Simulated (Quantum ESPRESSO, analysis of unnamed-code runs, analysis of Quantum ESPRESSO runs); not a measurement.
# Substitutional Se in Si: charge-transition level against experiment (Quantum ESPRESSO), part 5 of 6

How near does this set-up come to the measured charge-transition level? Subject: substitutional Se in Si. Set-up: PBE, GBRV 1.5 PBE, 64-site cell, PBE lattice, k: the zone centre alone then 2x2x2 shifted, dielectric constants 11.7 and 11.7 (handbook). The model is a cell of 64 host atoms with 1 Si taken out and 1 Se put in. The level is the Fermi energy at which two charge states have equal formation energy, after a correction for the images of the charge. A local or semilocal functional is the cheapest first rung.

Quantum ESPRESSO 7.5; PBE, GBRV 1.5 PBE, 64-site cell, PBE lattice, k: the zone centre alone then 2x2x2 shifted, dielectric constants 11.7 and 11.7 (handbook).

So far: The structure; Relaxation, charge +2; Single point, charge +2; Relaxation, charge +1; Single point, charge +1.

**6. Relaxation, charge 0**

Level of this step: Quantum ESPRESSO plane-wave DFT, PBE, GBRV 1.5 PBE potentials; relaxation of all atoms of a defect supercell (Quantum ESPRESSO).

File pw.in:

```
&CONTROL
  calculation = 'relax'
  prefix = 'pwscf'
  outdir = './tmp'
  pseudo_dir = './pseudo'
  tprnfor = .true.
  disk_io = 'low'
  nstep = 70
  forc_conv_thr = 0.00078
  etot_conv_thr = 0.0001
/
&SYSTEM
  ibrav = 0
  nat = 64
  ntyp = 2
  ecutwfc = 45
  ecutrho = 360
  nbnd = 133
  occupations = 'smearing'
  smearing = 'fd'
  degauss = 0.00073499
  nosym = .true.
/
&ELECTRONS
  conv_thr = 6d-08
  electron_maxstep = 100
  mixing_beta = 0.5
/
&IONS
  ion_dynamics = 'bfgs'
/
ATOMIC_SPECIES
Si    28.0850 si_pbe_v1.uspp.F.UPF
Se    78.9710 se_pbe_v1.uspp.F.UPF
CELL_PARAMETERS angstrom
  10.9364688678    0.0000000000    0.0000000000
   0.0000000000   10.9364688678    0.0000000000
   0.0000000000    0.0000000000   10.9364688678
ATOMIC_POSITIONS crystal
Si    -0.0015978551    0.0024028240    0.2535461523
Si     0.0015837690    0.2485613021   -0.0040402629
[... 1 atom line left out ...]
Si     0.2503270258    0.2454409362    0.2500994571
Si     0.1295422291    0.1247131364    0.3754333177
Si     0.1231763085    0.3711163161    0.1265789391
[... 1 atom line left out ...]
Se     0.3733912327    0.3738649239    0.3708738189
[... 5 atom lines left out ...]
Si     0.1268630005    0.3775255408    0.6216754289
[... 8 atom lines left out ...]
Si     0.3734749242    0.6213301628    0.1272601634
[... 3 atom lines left out ...]
Si     0.2514547362    0.5021726079    0.4962496110
[... 3 atom lines left out ...]
Si     0.3710933819    0.6226292764    0.6251410850
[... 5 atom lines left out ...]
Si     0.6207421705    0.1257637446    0.3735203102
[... 4 atom lines left out ...]
Si     0.4962593160    0.2489192160    0.4976039430
[... 6 atom lines left out ...]
Si     0.5002632362    0.4962105824    0.2474558064
[... 3 atom lines left out ...]
Si     0.6234593438    0.6209987030    0.3734132106
[... 10 atom lines left out ...]
Si     0.8708797791    0.8736304923    0.8735681731
K_POINTS gamma
```

Run with:

```console
$ OMP_NUM_THREADS=1 mpirun -n 4 pw.x -in pw.in > pw.out
```

Output:

```text
[banner, memory and clock lines left out]
          URL

     gamma-point specific algorithms are used

     bravais-lattice index     =            0
     lattice parameter (alat)  =      20.6669  a.u.
     unit-cell volume          =    8827.3016 (a.u.)^3
     number of atoms/cell      =           64
     number of atomic types    =            2
     number of electrons       =       258.00
     number of Kohn-Sham states=          133
     kinetic-energy cutoff     =      45.0000  Ry
     charge density cutoff     =     360.0000  Ry
     scf convergence threshold =      6.0E-08
     mixing beta               =       0.5000
     number of iterations used =            8  plain     mixing
     energy convergence thresh.=      1.0E-04
     force convergence thresh. =      7.8E-04
     Exchange-correlation= SLA  PW   PBE  PBE
                           (   1   4   3   4   0   0   0)
     nstep                     =           70

     celldm(1)=  20.666931  celldm(2)=   0.000000  celldm(3)=   0.000000
     celldm(4)=   0.000000  celldm(5)=   0.000000  celldm(6)=   0.000000

     crystal axes: (cart. coord. in units of alat)
               a(1) = (   1.000000   0.000000   0.000000 )
               a(2) = (   0.000000   1.000000   0.000000 )
               a(3) = (   0.000000   0.000000   1.000000 )

     reciprocal axes: (cart. coord. in units 2 pi/alat)
               b(1) = (  1.000000  0.000000  0.000000 )
               b(2) = (  0.000000  1.000000  0.000000 )
               b(3) = (  0.000000  0.000000  1.000000 )

     PseudoPot. # 1 for Si read from file:
     si_pbe_v1.uspp.F.UPF
     Pseudo is Ultrasoft + core correction, Zval =  4.0
     Generated by new atomic code, or converted to UPF format
     Using radial grid of  899 points,  6 beta functions with:
                l(1) =   0
                l(2) =   0
                l(3) =   1
                l(4) =   1
                l(5) =   2
                l(6) =   2
     Q(r) pseudized with  8 coefficients,  rinner =    0.900   0.900   0.900
                                                       0.900   0.900

     PseudoPot. # 2 for Se read from file:
     se_pbe_v1.uspp.F.UPF
     Pseudo is Ultrasoft + core correction, Zval =  6.0
     Generated by new atomic code, or converted to UPF format
     Using radial grid of  877 points,  6 beta functions with:
                l(1) =   0
                l(2) =   0
                l(3) =   1
                l(4) =   1
                l(5) =   2
                l(6) =   2
     Q(r) pseudized with  8 coefficients,  rinner =    1.300   1.300   1.300
                                                       1.300   1.300

     atomic species   valence    mass     pseudopotential
     Si                4.00    28.08500     Si( 1.00)
     Se                6.00    78.97100     Se( 1.00)

     No symmetry found

   Cartesian axes

     site n.     atom                  positions (alat units)
         1        Si     tau(   1) = (  -0.0015979   0.0024028   0.2535462  )
         2        Si     tau(   2) = (   0.0015838   0.2485613  -0.0040403  )
         3        Si     tau(   3) = (   0.2514003  -0.0039377   0.0018535  )
         4        Si     tau(   4) = (   0.2503270   0.2454409   0.2500995  )
         5        Si     tau(   5) = (   0.1295422   0.1247131   0.3754333  )
         6        Si     tau(   6) = (   0.1231763   0.3711163   0.1265789  )
         7        Si     tau(   7) = (   0.3731372   0.1226082   0.1215778  )
         8        Se     tau(   8) = (   0.3733912   0.3738649   0.3708738  )
         9        Si     tau(   9) = (   0.0009674   0.0037100   0.7475097  )
        10        Si     tau(  10) = (  -0.0021447   0.2539202   0.5009666  )
        11        Si     tau(  11) = (   0.2537625   0.0011237   0.4976584  )
        12        Si     tau(  12) = (   0.2529027   0.2535237   0.7502438  )
        13        Si     tau(  13) = (   0.1269078   0.1223421   0.8718066  )
        14        Si     tau(  14) = (   0.1268630   0.3775255   0.6216754  )
        15        Si     tau(  15) = (   0.3718278   0.1263864   0.6279861  )
        16        Si     tau(  16) = (   0.3760877   0.3784901   0.8777455  )
        17        Si     tau(  17) = (   0.0014285   0.5014974   0.2540767  )
[...]
57        Si     tau(  57) = (   0.4986124   0.4968140   0.7529708  )
        58        Si     tau(  58) = (   0.4961577   0.7491624   0.5023318  )
        59        Si     tau(  59) = (   0.7494732   0.4963725   0.4972676  )
        60        Si     tau(  60) = (   0.7487090   0.7458181   0.7486784  )
        61        Si     tau(  61) = (   0.6246968   0.6241113   0.8794744  )
        62        Si     tau(  62) = (   0.6231250   0.8729914   0.6286540  )
        63        Si     tau(  63) = (   0.8704825   0.6245727   0.6244421  )
        64        Si     tau(  64) = (   0.8708798   0.8736305   0.8735682  )

     number of k points=     1  Fermi-Dirac smearing, width (Ry)=  0.0007
                       cart. coord. in units 2pi/alat
        k(    1) = (   0.0000000   0.0000000   0.0000000), wk =   2.0000000

     Dense  grid:   509179 G-vectors     FFT dimensions: ( 125, 125, 125)

     Smooth grid:   180047 G-vectors     FFT dimensions: (  90,  90,  90)

     Initial potential from superposition of free atoms

     starting charge     257.9576, renormalised to     258.0000
     Starting wfcs are  256 randomized atomic wfcs

     Self-consistent Calculation

     iteration #  1     ecut=    45.00 Ry     beta= 0.50
     Davidson diagonalization with overlap
     ethr =  1.00E-02,  avg # of iterations =  2.0

     Threshold (ethr) on eigenvalues was too large:
     Diagonalizing with lowered threshold

     Davidson diagonalization with overlap
     ethr =  7.59E-04,  avg # of iterations =  6.0

     total energy              =    -647.41136045 Ry
     estimated scf accuracy    <       2.15617819 Ry

     iteration #  2     ecut=    45.00 Ry     beta= 0.50
     Davidson diagonalization with overlap
     ethr =  8.36E-04,  avg # of iterations =  6.0

     total energy              =    -647.32598645 Ry
     estimated scf accuracy    <       0.93421455 Ry

     iteration #  3     ecut=    45.00 Ry     beta= 0.50
     Davidson diagonalization with overlap
     ethr =  3.62E-04,  avg # of iterations =  9.0

     total energy              =    -647.41605190 Ry
     estimated scf accuracy    <       0.89609864 Ry

     iteration #  4     ecut=    45.00 Ry     beta= 0.50
     Davidson diagonalization with overlap
     ethr =  3.47E-04,  avg # of iterations =  3.0

[...]
atom    5 type  1   force =     0.00028292    0.00030329    0.00051058
     atom    6 type  1   force =     0.00016377    0.00011201    0.00010577
     atom    7 type  1   force =    -0.00021420    0.00026385    0.00076574
     atom    8 type  2   force =    -0.00015430   -0.00016011    0.00015914
     atom    9 type  1   force =    -0.00071909    0.00009644    0.00034388
     atom   10 type  1   force =    -0.00063165    0.00042149   -0.00000761
     atom   11 type  1   force =     0.00062448    0.00007638   -0.00042574
     atom   12 type  1   force =     0.00023583    0.00016785    0.00031242
     atom   13 type  1   force =     0.00038900    0.00033978    0.00000820
     atom   14 type  1   force =     0.00019686   -0.00044618    0.00015885
     atom   15 type  1   force =    -0.00049239   -0.00005636   -0.00021056
     atom   16 type  1   force =    -0.00036873    0.00043609   -0.00024334
[...]
Total force =     0.004769     Total SCF correction =     0.000040
     Energy error            =      6.6E-05 Ry
     Gradient error          =      9.2E-04 Ry/Bohr

     number of scf cycles    =  15
     number of bfgs steps    =  14

     energy             old  =    -647.6823535613 Ry
     energy             new  =    -647.6824198209 Ry

     CASE: energy            _new < energy            _old

     new trust radius        =       0.0034580191 bohr
     new conv_thr            =       0.0000000006 Ry

ATOMIC_POSITIONS (crystal)
Si              -0.0005188366       -0.0000651850        0.2488591121
Si              -0.0003789971        0.2492063856       -0.0004355233
Si               0.2487682364       -0.0002923807       -0.0003458574
Si               0.2378473055        0.2376714778        0.2375471012
Si               0.1231217795        0.1228959645        0.3753379790
Si               0.1230207856        0.3755944629        0.1229644814
Si               0.3756725580        0.1227719047        0.1227990448
Se               0.3743248602        0.3747438679        0.3742836957
Si              -0.0000393249       -0.0001807938        0.7492007252
Si              -0.0003614732        0.2491986654        0.4997148240
Si               0.2492001189       -0.0005009192        0.4999786278
Si               0.2490537522        0.2493726174        0.7495773942
Si               0.1244658262        0.1246754926        0.8750315048
Si               0.1228792305        0.3737522771        0.6260010029
Si               0.3735387786        0.1233376473        0.6260369376
Si               0.3746780414        0.3743959442        0.8745959886
[...]
NEW-OLD atomic charge density approx. for the potential

     Self-consistent Calculation

     iteration #  1     ecut=    45.00 Ry     beta= 0.50
     Davidson diagonalization with overlap
     ethr =  1.00E-06,  avg # of iterations =  2.0

     Threshold (ethr) on eigenvalues was too large:
     Diagonalizing with lowered threshold

     Davidson diagonalization with overlap
     ethr =  1.86E-09,  avg # of iterations =  7.0

     total energy              =    -647.68245138 Ry
     estimated scf accuracy    <       0.00000769 Ry

     iteration #  2     ecut=    45.00 Ry     beta= 0.50
     Davidson diagonalization with overlap
     ethr =  2.98E-09,  avg # of iterations =  5.0

     total energy              =    -647.68245185 Ry
     estimated scf accuracy    <       0.00000327 Ry

     iteration #  3     ecut=    45.00 Ry     beta= 0.50
     Davidson diagonalization with overlap
     ethr =  1.27E-09,  avg # of iterations =  6.0

     total energy              =    -647.68245234 Ry
     estimated scf accuracy    <       0.00000236 Ry

     iteration #  4     ecut=    45.00 Ry     beta= 0.50
     Davidson diagonalization with overlap
     ethr =  9.16E-10,  avg # of iterations =  5.0

     total energy              =    -647.68245268 Ry
     estimated scf accuracy    <       0.00000020 Ry

     iteration #  5     ecut=    45.00 Ry     beta= 0.50
     Davidson diagonalization with overlap
     ethr =  7.84E-11,  avg # of iterations =  4.0

     total energy              =    -647.68245271 Ry
     estimated scf accuracy    <       0.00000003 Ry

     iteration #  6     ecut=    45.00 Ry     beta= 0.50
     Davidson diagonalization with overlap
     ethr =  1.01E-11,  avg # of iterations =  4.0

     total energy              =    -647.68245271 Ry
     estimated scf accuracy    <          2.8E-09 Ry

     iteration #  7     ecut=    45.00 Ry     beta= 0.50
     Davidson diagonalization with overlap
     ethr =  1.08E-12,  avg # of iterations =  6.0

     total energy              =    -647.68245271 Ry
     estimated scf accuracy    <          1.2E-09 Ry

     iteration #  8     ecut=    45.00 Ry     beta= 0.50
     Davidson diagonalization with overlap
     ethr =  4.54E-13,  avg # of iterations =  6.0

     End of self-consistent calculation

          k = 0.0000 0.0000 0.0000 ( 22513 PWs)   bands (ev):

[...]
2.2505   2.2520   2.2524   2.2538   2.2757   2.2760   2.3261   2.3268
     2.3334   2.3343   2.3352   2.3668   2.3671   2.3687   2.3691   2.3771
     2.3779   2.3784   2.4948   2.4952   2.4956   2.5203   2.5212   3.1529
     3.1536   3.1545   3.2316   3.2318   3.2321   3.9658   3.9664   3.9685
     4.1275   4.1281   4.1290   4.1298   4.1304   4.1313   4.2212   4.2224
     4.2231   4.5476   4.5488   4.5506   4.6510   4.6520   4.6521   4.7253
     4.7254   4.7277   4.7807   4.7816   4.7827   4.7954   4.7961   4.8600
     4.8607   4.8613   4.8796   4.8807   4.8812   5.9740   5.9744   5.9747
     6.1283   6.7657   6.7659   6.7667   6.8551

     the Fermi energy is     6.4861 ev

!    total energy              =    -647.68245271 Ry
     estimated scf accuracy    <          3.0E-10 Ry
     smearing contrib. (-TS)   =      -0.00000000 Ry
     internal energy E=F+TS    =    -647.68245271 Ry

     The total energy is F=E-TS. E is the sum of the following terms:
     one-electron contribution =     158.14625312 Ry
     hartree contribution      =      38.62273046 Ry
     xc contribution           =    -300.91162307 Ry
     ewald contribution        =    -543.53981322 Ry

     convergence has been achieved in   8 iterations

     Forces acting on atoms (cartesian axes, Ry/au):

[...]
atom   57 type  1   force =    -0.00036538    0.00031194   -0.00010748
     atom   58 type  1   force =    -0.00032235    0.00006125   -0.00017446
     atom   59 type  1   force =     0.00005583   -0.00025569   -0.00004579
     atom   60 type  1   force =     0.00005045   -0.00031022   -0.00009193
     atom   61 type  1   force =    -0.00039539   -0.00001759   -0.00006096
     atom   62 type  1   force =    -0.00008576   -0.00001193   -0.00018776
     atom   63 type  1   force =     0.00008505   -0.00047227   -0.00042553
     atom   64 type  1   force =     0.00004236    0.00008198   -0.00013039

     Total force =     0.003796     Total SCF correction =     0.000032
     Energy error            =      3.3E-05 Ry
     Gradient error          =      7.5E-04 Ry/Bohr

     bfgs converged in  16 scf cycles and  15 bfgs steps
     (criteria: energy <  1.0E-04 Ry, force <  7.8E-04 Ry/Bohr)

     End of BFGS Geometry Optimization

     Final energy             =    -647.6824527136 Ry

     File ./tmp/pwscf.bfgs deleted, as requested
Begin final coordinates

ATOMIC_POSITIONS (crystal)
[...]
Si               0.5000441330        0.4998378405        0.7498592223
Si               0.4999831439        0.7497000228        0.4999056453
Si               0.7497803814        0.5001279604        0.4998400262
Si               0.7490441554        0.7496499857        0.7494057256
Si               0.6245749691        0.6245929444        0.8752357355
Si               0.6243393557        0.8753886992        0.6245731354
Si               0.8748655490        0.6250785621        0.6245707549
Si               0.8746632275        0.8745931207        0.8744690357
End final coordinates
```

Step by step:

```csv
step,energy less that of the first step (eV)
0,0.0000
1,-0.8598
2,-1.3533
3,-1.6055
4,-1.6588
5,-1.7109
6,-1.7358
7,-1.7426
8,-1.7489
9,-1.7533
10,-1.7549
11,-1.7568
12,-1.7587
13,-1.7598
14,-1.7607
15,-1.7611
```

The atoms that moved most (Å):

```csv
atom,dx,dy,dz,length
Si42,0.160,-0.113,0.146,0.244
Si27,-0.146,0.098,0.163,0.240
Si49,0.115,0.166,-0.104,0.228
Si4,-0.136,-0.085,-0.137,0.211
Si14,-0.044,-0.041,0.047,0.076
Si5,-0.070,-0.020,-0.001,0.073
Si23,-0.003,0.055,-0.045,0.072
Si53,0.029,0.057,0.022,0.067
```

Neighbours of Se8 at the end:

```csv
atom,distance (Å)
Si42,2.585
Si27,2.586
Si49,2.586
Si4,2.591
Si38,3.887
Si6,3.887
Si23,3.888
Si37,3.889
Si21,3.889
Si31,3.890
Si5,3.890
Si15,3.891
Si14,3.891
Si53,3.892
Si7,3.893
Si46,3.895
```

First to last step the energy falls by 1.761 eV; the largest move, 0.24 Å, is that of Si42 and 1 other atom alike. Judged within 0.08 Å, the space group went from P1 to P-43m.

(Part 5 of 6 ends here.)

[Logs are printed without paths, hosts, clocks, repeated set-up lines and the standing remarks that a program may print on its own settings, such as how far it seeks lower states.]

[Hosts, paths, dates, database ids (printed as entryN), source tags and the programs' standing remarks are cut or masked in the printed files.]

[For some hosts the program warned that the k-mesh of the response run may be too coarse for force constants and the static dielectric constant; such warnings are not shown here.]
